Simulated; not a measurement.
# (001) slab of rocksalt LiBr, 13.5 Å thick as cut, bare faces

PAW, plane waves, no spin–orbit coupling unless named; atoms relaxed with PBEsol, the curve by HSE06. The curve holds the local part of the PAW potentials, so its shape inside matter depends on the files.

```
Br Li
1.0
     2.70566    2.70566    0.00000
    -2.70566    2.70566    0.00000
     0.00000    0.00000   26.52829
Br Li
6 6
Cartesian
  -0.0026 2.7077 6.4239
  -0.0031 2.7064 11.8962
  -0.0036 2.7046 17.3039
  2.7029 2.7076 9.2179
  2.7023 2.7054 14.6261
  2.7019 2.7039 20.0980
  2.7028 2.7066 6.6488
  2.7031 2.7061 11.9389
  2.7022 2.7043 17.4112
  -0.0028 2.7067 9.1110
  -0.0034 2.7039 14.5828
  -0.0036 2.7026 19.8731
```

Planar mean of the electrostatic potential energy along the normal, from the vacuum level:

(z (Å), v (eV)): (0.00, 0.00), (0.29, 0.00), (0.74, 0.00), (1.03, 0.00), (1.33, 0.00), (1.62, 0.00), (2.06, 0.00), (2.36, 0.00), (2.65, 0.00), (3.09, 0.00), (3.39, 0.00), (3.68, -0.01), (4.13, -0.03), (4.42, -0.09), (4.72, -0.22), (5.01, -0.55), (5.45, -2.10), (5.75, -5.56), (6.04, -11.02), (6.48, -15.60), (6.78, -13.54), (7.07, -7.88), (7.37, -3.34), (7.81, -1.73), (8.11, -2.25), (8.40, -4.44), (8.84, -12.95), (9.14, -15.93), (9.43, -14.35), (9.87, -6.30), (10.17, -2.59), (10.46, -1.52), (10.76, -1.78), (11.20, -5.72), (11.50, -11.64), (11.79, -15.53), (12.23, -13.20), (12.53, -7.34), (12.82, -3.02), (13.26, -1.55), (13.56, -2.20), (13.85, -4.75), (14.15, -10.58), (14.59, -15.92), (14.89, -13.96), (15.18, -8.52), (15.62, -2.37), (15.92, -1.48), (16.21, -1.90), (16.51, -4.07), (16.95, -12.22), (17.24, -15.72), (17.54, -14.92), (17.98, -6.85), (18.28, -2.95), (18.57, -1.82), (19.01, -2.47), (19.31, -5.24), (19.60, -11.07), (19.90, -15.19), (20.34, -13.28), (20.63, -8.14), (20.93, -3.32), (21.37, -0.85), (21.66, -0.34), (21.96, -0.14), (22.25, -0.05), (22.70, -0.01), (22.99, 0.00), (23.29, 0.00), (23.73, 0.00), (24.02, 0.00), (24.32, 0.00), (24.76, 0.00), (25.05, 0.00), (25.35, 0.00), (25.64, 0.00), (26.09, 0.00), (26.38, 0.00)

Question: How far below the vacuum level do the top filled and the lowest empty level lie, by each functional?

Answer: PBEsol: 6.57 and 1.65 eV (gap 4.92 eV, a 6×6×1 mesh); HSE06: 7.33 and 1.21 eV (gap 6.12 eV, a 4×4×1 mesh); r²SCAN: 6.89 and 1.04 eV (gap 5.85 eV, a 4×4×1 mesh). Either level can be a surface state and not a band edge of the crystal.

Wall-clock times: PBEsol single point (2 atoms), 0.5 s; r2SCAN single point (2 runs, 2 to 12 atoms), 1 to 5.7 s each; PBEsol relaxation (12 atoms), 18 s; HSE06 single point (2 runs, 2 to 12 atoms), 68 s to 2.3 min each. They ran on 7 threads of Arm Neoverse V2. Launch command: `dft run in.yaml --threads 7 --pin off --max-ram 13300MiB --runs-dir r --events-out ev --progress --plain`. Each time covers all that its run computed. The hosts were shared, and the program was a development build.
